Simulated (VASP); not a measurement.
# MoS₂: G0W0 on PBE, by tags set and frequency points

MoS₂, R3m (no. 160), 3 atoms in the cell. PBE, GW; PAW potentials Mo_sv_GW, S_GW (PBE set).

| Tags set | Frequency points | Quasiparticle gap on the mesh (eV) | Gap of the starting point on the mesh (eV) | Quasiparticle gap at the zone centre (eV) | Starting gap at the zone centre (eV) | Correction of the gap between the band edges on the mesh (eV) | Time (s) |
|---|---|---|---|---|---|---|---|
| NOMEGA = 48, OMEGAMAX left out | 48 | 1.86 | 1.10 | 3.93 | 3.18 | 0.76 | 113 |
| NOMEGA = 48, OMEGAMAX = 30 | 48 | 1.76 | 1.10 | 3.83 | 3.18 | 0.66 | 112 |
| NOMEGA = 96, OMEGAMAX left out | 96 | 1.71 | 1.10 | 3.77 | 3.18 | 0.62 | 116 |
| NOMEGA = 96, OMEGAMAX = 30 | 96 | 1.67 | 1.10 | 3.73 | 3.18 | 0.57 | 114 |
| NOMEGA = 96, OMEGAMAX = 20 | 96 | 1.65 | 1.10 | 3.71 | 3.18 | 0.55 | 114 |
| NOMEGA = 96, OMEGAMAX = 60 | 96 | 1.74 | 1.10 | 3.81 | 3.18 | 0.65 | 114 |
| NOMEGA = 200, OMEGAMAX left out | 200 | 1.65 | 1.10 | 3.71 | 3.18 | 0.55 | 120 |
| NOMEGA = 200, OMEGAMAX = 30 | 200 | 1.64 | 1.10 | 3.70 | 3.18 | 0.55 | 119 |

Limits: the gaps are those between levels on the mesh, so a band edge that lies off it isn't seen; an odd mesh misses the points of the zone boundary, where band edges often lie.

## Input of the first row

INCAR.step1:
```
  PREC = Accurate
  ENCUT = 400
  ISMEAR = 0
  SIGMA = 0.05
  LASPH = T
  LREAL = F
  GGA = PE
  ALGO = Normal
  EDIFF = 1E-8
  NELM = 150
  LWAVE = T
  LCHARG = F
  KPAR = 4
```

INCAR.step2, as INCAR.step1 but for:
```
- ALGO = Normal
- NELM = 150
+ ALGO = Exact
+ NELM = 1
+ ISTART = 1
+ NBANDS = 256
+ LOPTICS = T
```

INCAR.step3:
```
  PREC = Accurate
  ENCUT = 400
  ISMEAR = 0
  SIGMA = 0.05
  LASPH = T
  LREAL = F
  GGA = PE
  ALGO = EVGW0
  NBANDS = 256
  NBANDSGW = 17
  ENCUTGW = 160
  NOMEGA = 48
  PRECFOCK = Fast
  ISTART = 1
  LWAVE = F
  LCHARG = F
  NELMGW = 1
  KPAR = 4
```

KPOINTS:
```
k-points
0
Gamma
  3 3 3
```

POSCAR:
```
MoS2
1.0
    1.5800000000      0.9122134253      6.1500000000
   -1.5800000000      0.9122134253      6.1500000000
    0.0000000000     -1.8244268506      6.1500000000
Mo S
1 2
Direct
    0.0000000000      0.0000000000      0.0000000000
    0.4170000000      0.4170000000      0.4170000000
    0.2500000000      0.2500000000      0.2500000000
```

Commands (each step's output is kept before the next begins):
```
cat potpaw_PBE.64/Mo_sv_GW/POTCAR potpaw_PBE.64/S_GW/POTCAR > POTCAR
cp INCAR.step1 INCAR
mpirun -np 4 vasp_std > vasp.out
cp INCAR.step2 INCAR
mpirun -np 4 vasp_std > vasp.out
cp INCAR.step3 INCAR
mpirun -np 4 vasp_std > vasp.out
```

Changes of the last row against the first:
```
(step 3)
- NOMEGA = 48
+ NOMEGA = 200
+ OMEGAMAX = 30
```

VASP 6.6.1 took 113 s on 4 cores (AMD EPYC 7R13 (Zen 3)), a shared host.
